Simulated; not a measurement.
Relaxed sheet of SnSeS (a trial structure of the 1T type), cell area A = 12.147 Å²:

```
CELL_PARAMETERS angstrom
3.74512 0.00000 0.00000
-1.87256 3.24337 0.00000
0.00000 0.00000 32.00000
ATOMIC_POSITIONS crystal
Sn 0.00000 0.00000 0.50164
S 0.33333 0.66667 0.54737
Se 0.66667 0.33333 0.45100
```

Computed with DFT PBE+D3(BJ), scalar-relativistic, plane waves, PAW. Cutoff 420 eV; k points 9×9×1 on the computed 3-atom cell (Γ-centred); Gaussian smearing, width 0.02 eV; no spin polarisation. No periodic images along c.

Under biaxial strain, atoms relaxed, stress positive in compression; ΔE is the free energy at this smearing, of which the stress is the derivative:

```csv
strain (%),σxx (N/m),σyy (N/m),ΔE (meV/cell),thickness (Å)
-2,1.862,1.862,26.98,3.133
+2,-1.524,-1.524,24.22,3.034
```

Task: Which in-plane elastic constants follow from the stresses?

Result: With εxx = εyy = ε the tension along x is (C11 + C12)ε. The central difference gives C11 + C12 = (1.862 − (-1.524))/0.04 = 84.7 N/m and C22 + C12 = 84.7 N/m. The layer modulus for a change of area, (C11 + C22 + 2C12)/4, is 42.3 N/m.

Task: Do the energies agree?

Result: The second difference [ΔE(−ε) + ΔE(+ε)]/(A·ε²) = (26.98 + 24.22) meV/(12.147 Å² × 0.0004) × 16.02 N/m per eV/Å² = 168.8 N/m should equal C11 + C22 + 2C12 = 169.3 N/m; they differ by 0.3 %, so the two routes agree. The stress in compression and in tension differ in size because of the third-order constants.

Task: The unstrained thickness between the outer atoms is 3.084 Å. How does it respond?

Result: d ln t/dε = (3.034 − 3.133)/(3.084 × 0.04) = -0.80: the sheet thins as it is stretched, as its bonds turn towards the plane.

Wall-clock times with 3 atoms in the input, where recorded: PBE+D3(BJ) relaxation (5 runs), 41 to 54 s each; PBE+D3(BJ) cell relaxation, 68 s. They ran on one thread (processor not recorded). The times give a sense of scale, and aren't a controlled comparison. The program was a development build.
